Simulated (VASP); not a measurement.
# Cd3O (R-3c) in VASP: single point with r2SCAN

Aim: the single point of Cd3O with r2SCAN.

Program: VASP 6.6.1. These are calculated values, not measurements. Logs are shortened: lines on timing, memory, paths and dates and some standing lists are left out, and cuts for length are marked.

## (1) Starting point

It takes space group R-3c (No. 167, trigonal). Conventional cell: a = 5.785 Å, b = 5.785 Å, c = 15.053 Å, α = 90.00°, β = 90.00°, γ = 120.00°. Cd (site symmetry 2) is surrounded by 2 O at 2.39 Å. Around O (site symmetry -3) lie 6 Cd at 2.39 Å.

The cell was built by a generator and needn't be a form met in nature.

## (2) Single point, r2SCAN

The input, POSCAR:

```
Cd3O
1.0
    2.8926473104      1.6700707033      5.0175294840
   -2.8926473104      1.6700707033      5.0175294840
    0.0000000000     -3.3401414067      5.0175294840
Cd O
6 2
Direct
    0.5509528206      0.9490471794      0.2500000000
    0.2500000000      0.5509528206      0.9490471794
    0.9490471794      0.2500000000      0.5509528206
    0.4490471794      0.0509528206      0.7500000000
    0.7500000000      0.4490471794      0.0509528206
    0.0509528206      0.7500000000      0.4490471794
    0.0000000000      0.0000000000      0.0000000000
    0.5000000000      0.5000000000      0.5000000000
```

The input, INCAR.step1:

```
ALGO = Normal
EDIFF = 1E-4
ENCUT = 520
GGA = PE
ISMEAR = 0
LASPH = True
LCHARG = False
LREAL = False
LWAVE = True
NBANDS = 52
NELM = 100
PREC = Accurate
SIGMA = 0.1
```

The input, INCAR.step2:

```
ALGO = Normal
EDIFF = 1E-6
ENCUT = 520
ISIF = 2
ISMEAR = 0
ISTART = 1
LASPH = True
LCHARG = False
LMIXTAU = True
LREAL = False
LWAVE = False
METAGGA = R2SCAN
NBANDS = 52
NELM = 100
PREC = Accurate
SIGMA = 0.1
```

The input, KPOINTS:

```
k-points
0
Gamma
  6 6 6
```

Potentials or basis: VASP PAW PBE potentials, release 64 (Cd, O).

Command:

```console
$ cat potpaw_PBE.64/Cd/POTCAR potpaw_PBE.64/O/POTCAR > POTCAR
$ cp INCAR.step1 INCAR
$ mpirun -np 1 vasp_std > vasp.out
$ cp INCAR.step2 INCAR
$ mpirun -np 1 vasp_std > vasp.out
```

OUTCAR:

```text
EDIFF = 1E-6
   ENCUT = 520
   ISIF = 2
   ISMEAR = 0
   ISTART = 1
   LASPH = True
   LREAL = False
   METAGGA = R2SCAN
   NELM = 100
   PREC = Accurate

 ion  position               nearest neighbor table
   1  0.551  0.949  0.250-   7 2.39   8 2.39   2 3.02   3 3.02   4 3.07   4 3.07   5 3.23   6 3.23
                             6 3.23   5 3.23   3 3.51   2 3.51   3 3.51   2 3.51
   2  0.250  0.551  0.949-   7 2.39   8 2.39   1 3.02   3 3.02   5 3.07   5 3.07   4 3.23   4 3.23
                             6 3.23   6 3.23   1 3.51   3 3.51   3 3.51   1 3.51
   3  0.949  0.250  0.551-   8 2.39   7 2.39   1 3.02   2 3.02   6 3.07   6 3.07   4 3.23   4 3.23
                             5 3.23   5 3.23   1 3.51   2 3.51   2 3.51   1 3.51
   4  0.449  0.051  0.750-   7 2.39   8 2.39   6 3.02   5 3.02   1 3.07   1 3.07   2 3.23   3 3.23
                             2 3.23   3 3.23   6 3.51   5 3.51   6 3.51   5 3.51
   5  0.750  0.449  0.051-   7 2.39   8 2.39   4 3.02   6 3.02   2 3.07   2 3.07   1 3.23   1 3.23
                             3 3.23   3 3.23   4 3.51   6 3.51   6 3.51   4 3.51
   6  0.051  0.750  0.449-   8 2.39   7 2.39   4 3.02   5 3.02   3 3.07   3 3.07   1 3.23   1 3.23
                             2 3.23   2 3.23   4 3.51   5 3.51   5 3.51   4 3.51
   7  0.000  0.000  0.000-   1 2.39   4 2.39   2 2.39   5 2.39   3 2.39   6 2.39
   8  0.500  0.500  0.500-   1 2.39   4 2.39   3 2.39   6 2.39   5 2.39   2 2.39

  LATTYP: Found a trigonal (rhomboedric) cell.
 ALAT       =     6.0276153443
 COS(alpha) =     0.5393936658

  Lattice vectors:

 A1 = (   2.8926473104,   1.6700707033,   5.0175294840)
 A2 = (  -2.8926473104,   1.6700707033,   5.0175294840)
 A3 = (   0.0000000000,  -3.3401414067,   5.0175294840)

Analysis of symmetry for initial positions (statically):
=====================================================================
 Subroutine PRICEL returns:
 Original cell was already a primitive cell.

 Routine SETGRP: Setting up the symmetry group for a
 trigonal (rhombohedral) supercell.

 Subroutine GETGRP returns: Found 12 space group operations
 (whereof  6 operations were pure point group operations)
 out of a pool of 12 trial point group operations.

The static configuration has the point symmetry S_6 .
 The point group associated with its full space group is D_3d.

Analysis of symmetry for dynamics (positions and initial velocities):
=====================================================================
 Subroutine PRICEL returns:
 Original cell was already a primitive cell.

 Routine SETGRP: Setting up the symmetry group for a
 trigonal (rhombohedral) supercell.

 Subroutine GETGRP returns: Found 12 space group operations
 (whereof  6 operations were pure point group operations)
 out of a pool of 12 trial point group operations.

The dynamic configuration has the point symmetry S_6 .
 The point group associated with its full space group is D_3d.

 Subroutine INISYM returns: Found 12 space group operations
 (whereof  6 operations are pure point group operations),
 and found     1 'primitive' translations

----------------------------------------------------------------------------------------

                                     Primitive cell

  volume of cell :     145.4359

  direct lattice vectors                    reciprocal lattice vectors
     2.892647310  1.670070703  5.017529484     0.172852044  0.099796174  0.066433757
    -2.892647310  1.670070703  5.017529484    -0.172852044  0.099796174  0.066433757
     0.000000000 -3.340141407  5.017529484     0.000000000 -0.199592348  0.066433757

  length of vectors
     6.027615344  6.027615344  6.027615344     0.210358146  0.210358146  0.210358146

  position of ions in fractional coordinates (direct lattice)
     0.550952821  0.949047179  0.250000000
     0.250000000  0.550952821  0.949047179
     0.949047179  0.250000000  0.550952821
     0.449047179  0.050952821  0.750000000
     0.750000000  0.449047179  0.050952821
     0.050952821  0.750000000  0.449047179
     0.000000000  0.000000000  0.000000000
     0.500000000  0.500000000  0.500000000

  ion indices of the primitive-cell ions
   primitive index   ion index
                 1           1
                 2           2
                 3           3
                 4           4
                 5           5
                 6           6
                 7           7
                 8           8

----------------------------------------------------------------------------------------

 KPOINTS: k-points

Automatic generation of k-mesh.
 Grid dimensions read from file:
 generate k-points for:    6    6    6

 Generating k-lattice:

  Cartesian coordinates                     Fractional coordinates (reciprocal lattice)
     0.028808674  0.016632696  0.011072293     0.166666667  0.000000000  0.000000000
    -0.028808674  0.016632696  0.011072293     0.000000000  0.166666667  0.000000000
     0.000000000 -0.033265391  0.011072293     0.000000000  0.000000000  0.166666667

  Length of vectors
     0.035059691  0.035059691  0.035059691

  Shift w.r.t. Gamma in fractional coordinates (k-lattice)
     0.000000000  0.000000000  0.000000000

 Subroutine IBZKPT returns following result:
 ===========================================

 Found     32 irreducible k-points:

 Following reciprocal coordinates:
            Coordinates               Weight
  0.000000  0.000000  0.000000      1.000000
  0.166667  0.000000  0.000000      6.000000
  0.333333  0.000000  0.000000      6.000000
  0.500000 -0.000000  0.000000      3.000000
  0.166667  0.166667  0.000000      6.000000
  0.333333  0.166667 -0.000000     12.000000
[... 16 lines left out ...]
  0.500000  0.500000  0.166667      6.000000
 -0.333333  0.500000  0.166667     12.000000
 [... further k-points ...]
   k-points           NKPTS =     32   k-points in BZ     NKDIM =     32   number of bands    NBANDS=     52
   number of dos      NEDOS =    301   number of ions     NIONS =      8
   total plane-waves  NPLWV = 110592
   dimension x,y,z NGX =    48 NGY =   48 NGZ =   48
   dimension x,y,z NGXF=    96 NGYF=   96 NGZF=   96
   ions per type =               6   2
   NGX,Y,Z   is equivalent  to a cutoff of  13.24, 13.24, 13.24 a.u.
   NGXF,Y,Z  is equivalent  to a cutoff of  26.48, 26.48, 26.48 a.u.
 SYSTEM =  unknown system
   PREC   = accura    normal or accurate (medium, high low for compatibility)
   ISTART =      1    job   : 0-new  1-cont  2-samecut
   ICHARG =      0    charge: 1-file 2-atom 10-const
   ISPIN  =      1    spin polarized calculation?
   LNONCOLLINEAR =      F non collinear calculations
   LSORBIT =      F    spin-orbit coupling
   LASPH  =      T    aspherical Exc in radial PAW
   ENCUT  =  520.0 eV  38.22 Ry    6.18 a.u.  11.21 11.21 11.21*2*pi/ulx,y,z
   NELM   =    100;   NELMIN=  2; NELMDL=  0     # of ELM steps
   EDIFF  = 0.1E-05   stopping-criterion for ELM
   LREAL  =      F    real-space projection
   EDIFFG = 0.1E-04   stopping-criterion for IOM
   NSW    =      0    number of steps for IOM
   IBRION =     -1    ionic relax: 0-MD 1-quasi-New 2-CG
   NFREE  =      0    steps in history (QN), initial steepest desc. (CG)
   ISIF   =      2    stress and relaxation
   ISYM   =      2    0-nonsym 1-usesym 2-fastsym
   POTIM  = 0.5000    time-step for ionic-motion
   TEBEG  =    0.0;   TEEND  =   0.0 temperature during run
   PSTRESS=    0.0 pullay stress
   NELECT =      84.0000    total number of electrons
   NUPDOWN=      -1.0000    fix difference up-down
   EMIN   =  10.00;   EMAX   =-10.00  energy-range for DOS
   EFERMI =   0.00;   METHOD = LEGACY
   ISMEAR =     0;   SIGMA  =   0.10  broadening in eV -4-tet -1-fermi 0-gaus
   EFERMI_NEDOS =   21; number of points for ismear=-14 and -15
   IALGO  =     38    algorithm
   IMIX   =      4    mixing-type and parameters
     AMIX     =   0.40;   BMIX     =  1.00
     AMIX_MAG =   1.60;   BMIX_MAG =  1.00
  volume/ion in A,a.u.               =      18.18       122.68
  Fermi-wavevector in a.u.,A,eV,Ry     =   1.363361  2.576378 25.289859  1.858752
  Thomas-Fermi vector in A             =   2.489770
   LORBIT       =      0    0 simple, 1 ext, 2 COOP (PROOUT), +10 PAW based schemes
   METAGGA = R2SCAN    functional components
   LHFCALC =     F    Hartree Fock is set to
   AEXX    =    0.0000 exact exchange contribution
   IVDW    =     0    specifies the selected vdW correction
   LEPSILON=     F    determine dielectric tensor
   LRPA    =     F    only Hartree local field effects (RPA)
 non-spin polarized calculation
 Gauss-broadening in eV      SIGMA  =   0.10
  energy-cutoff  :      520.00
  volume of cell :      145.44
 maximum number of plane-waves:      3940
 NGX is ok and might be reduce to    48
   NGX = 23   NGY = 23   NGZ = 23

 number of electron      83.9999984 magnetization

 Free energy of the ion-electron system (eV)
  ---------------------------------------------------
  ext. energy  EPLUGINS =         0.00000000
  ---------------------------------------------------
  free energy    TOTEN  =      -135.37789134 eV

  energy without entropy =     -135.36571122  energy(sigma->0) =     -135.37180128

 E-fermi :   2.9434     XC(G=0): -11.6755

 val. band max:        2.9254373604   @ k =   0.3333   0.1667  -0.0000
 cond. band min:       2.9525147830   @ k =  -0.1667   0.1667   0.1667
 fundamental gap:      0.0270774227
 Fermi energy:         2.9434098900

 k-point     1 :       0.0000    0.0000    0.0000
  band No.  band energies     occupation
      1     -16.7592      2.00000
      2     -16.6154      2.00000
      3      -7.0533      2.00000
      4      -6.9343      2.00000
      5      -6.9343      2.00000
      6      -6.8790      2.00000
[... 44 lines left out ...]
     51       7.6890      0.00000
     52       8.4610      0.00000

 k-point     2 :       0.1667    0.0000    0.0000
  band No.  band energies     occupation
      1     -16.7476      2.00000
      2     -16.6236      2.00000
      3      -6.9939      2.00000
      4      -6.9688      2.00000
      5      -6.9233      2.00000
      6      -6.8791      2.00000
[... 44 lines left out ...]
     51       8.7769      0.00000
     52       9.3718      0.00000

 k-point     3 :       0.3333    0.0000    0.0000
  band No.  band energies     occupation
      1     -16.7176      2.00000
      2     -16.6466      2.00000
      3      -6.9834      2.00000
      4      -6.9322      2.00000
      5      -6.8826      2.00000
      6      -6.8634      2.00000
[... 44 lines left out ...]
     51       9.4189      0.00000
     52      10.2963      0.00000
[... 1046 lines left out ...]
 k-point    23 :       0.5000    0.5000    0.1667
  band No.  band energies     occupation
      1     -16.6991      2.00000
      2     -16.6593      2.00000
      3      -6.9657      2.00000
      4      -6.9191      2.00000
      5      -6.9071      2.00000
      6      -6.8651      2.00000
[... 44 lines left out ...]
     51       9.1110      0.00000
     52       9.2351      0.00000

 k-point    24 :      -0.3333    0.5000    0.1667
  band No.  band energies     occupation
      1     -16.6896      2.00000
      2     -16.6670      2.00000
      3      -7.0125      2.00000
      4      -6.9655      2.00000
      5      -6.9300      2.00000
      6      -6.8984      2.00000
[... 44 lines left out ...]
     51       9.3334      0.00000
     52       9.8960      0.00000

 [... further k-points ...]
[... 5 lines left out ...]
  --------------------------------------------------------------------------------------
  -------------------------------------------------------------------------------------
  Total        0.7717097      0.7717097      0.5915100      0.0000000     -0.0000000     -0.0000000
  in kB        8.5014501      8.5014501      6.5163009      0.0000000     -0.0000000     -0.0000000
  external PRESSURE =       7.8397337 kB  Pullay stress =       0.0000000 kB

 VOLUME and BASIS-vectors are now :
 -----------------------------------------------------------------------------
  energy-cutoff  :      520.00
  volume of cell :      145.44
      direct lattice vectors                 reciprocal lattice vectors
     2.892647310  1.670070703  5.017529484     0.172852044  0.099796174  0.066433757
    -2.892647310  1.670070703  5.017529484    -0.172852044  0.099796174  0.066433757
     0.000000000 -3.340141407  5.017529484     0.000000000 -0.199592348  0.066433757

 POSITION                                       TOTAL-FORCE (eV/Angst)
 -----------------------------------------------------------------------------------
     -1.15155      1.67007      8.78068        -0.039845      0.000000      0.000000
     -0.87055     -1.83230      8.78068         0.019922     -0.034507      0.000000
      2.02210      0.16223      8.78068         0.019922      0.034507      0.000000
      1.15155     -1.67007      6.27191         0.039845     -0.000000     -0.000000
      0.87055      1.83230      6.27191        -0.019922      0.034507      0.000000
     -2.02210     -0.16223      6.27191        -0.019922     -0.034507      0.000000
      0.00000      0.00000      0.00000         0.000000      0.000000      0.000000
      0.00000     -0.00000      7.52629         0.000000     -0.000000      0.000000
 -----------------------------------------------------------------------------------
    total drift:                               -0.000000      0.000000      0.000000

  FREE ENERGIE OF THE ION-ELECTRON SYSTEM (eV)
  ---------------------------------------------------
  free  energy   TOTEN  =      -135.3778913427 eV

  energy  without entropy=     -135.3657112201  energy(sigma->0) =     -135.37180128
```

It took 15 min on 1 thread of AMD EPYC 9R45 (Zen 5), shared host; peak memory 0.42 GiB.

Results:

| Property | Result |
| --- | --- |
| Free energy | -135.3779 eV |
| Pressure | 0.8 GPa |
| Largest force | 0.040 eV/Å |
| Band gap on the k mesh | none (metal or under the smearing width) |

Forces in eV/Å, atoms in the order of the input:
```
Cd  -0.040  0.000  0.000
Cd   0.020 -0.035  0.000
Cd   0.020  0.035  0.000
Cd   0.040  0.000  0.000
Cd  -0.020  0.035  0.000
Cd  -0.020 -0.035  0.000
O    0.000  0.000  0.000
O    0.000  0.000  0.000
```

Levels at points of the mesh, in eV from the Fermi level:
| k point | band 40 | band 41 | band 42 | band 43 | band 44 | band 45 |
| --- | --- | --- | --- | --- | --- | --- |
| (0.00, 0.00, 0.00) | -1.35 | -1.02 | -0.89 | -0.89 | 1.40 | 1.40 |
| (0.50, 0.00, 0.00) | -2.61 | 0.19 | 0.19 | 0.44 | 0.44 | 0.92 |
| (0.50, 0.50, 0.00) | -3.38 | -2.03 | 0.01 | 0.36 | 0.59 | 3.44 |
| (0.50, 0.50, 0.50) | -2.88 | 0.63 | 0.63 | 0.63 | 0.63 | 1.59 |

Caveat: the PAW data sets were made with another functional, which shifts forces and pressure a little.
